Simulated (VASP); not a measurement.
A run of VASP 6.6.1:

File INCAR:

```
SYSTEM = AlP
ALGO     = Normal         ! electronic algorithm
DIPOL    = 0.5 0.5 0.500
EDIFF    = 1E-7           ! SCF threshold, eV
ENCUT    = 520            ! plane-wave cutoff, eV
GGA      = PE             ! functional
IDIPOL   = 3            
ISIF     = 2              ! what is computed and relaxed
ISMEAR   = 0              ! smearing method
IVDW     = 12             ! dispersion correction
LASPH    = .TRUE.         ! aspherical terms in the spheres
LCHARG   = .FALSE.        ! write CHGCAR
LDIPOL   = .TRUE.       
LREAL    = .FALSE.        ! projectors in reciprocal space
LWAVE    = .FALSE.        ! write WAVECAR
NBANDS   = 11             ! bands
NELM     = 100            ! most SCF steps
PREC     = Accurate       ! precision mode
SIGMA    = 0.02           ! smearing width, eV
```

File KPOINTS:

```
k-points
0
G
  9 9 1
  0 0 0
```

The input POSCAR:

```
AlP
1.0
    3.8692883067      0.0000000000      0.0000000000
   -1.9346441533      3.3509019681      0.0000000000
    0.0000000000      0.0000000000     28.0000000000
Al P
1 1
Direct
    0.3333333333      0.6666666667      0.5081428571
    0.6666666667      0.3333333333      0.4918571429
```

Potentials or basis: VASP PAW PBE potentials, release 64 (Al, P).

Command:

```console
$ cat potpaw_PBE.64/Al/POTCAR potpaw_PBE.64/P/POTCAR > POTCAR
$ mpirun -np 1 vasp_std > vasp.out
```

Hardware: 1 thread of Intel(R) Xeon(R) Platinum 8559C (Emerald Rapids) (shared host).

**Question.** How long does it take, and how much memory?

**Answer.** Run time: 50 s on 1 thread of Intel(R) Xeon(R) Platinum 8559C (Emerald Rapids) (shared host), peak memory 0.46 GiB. Counts: scf iterations 24, k points 12.
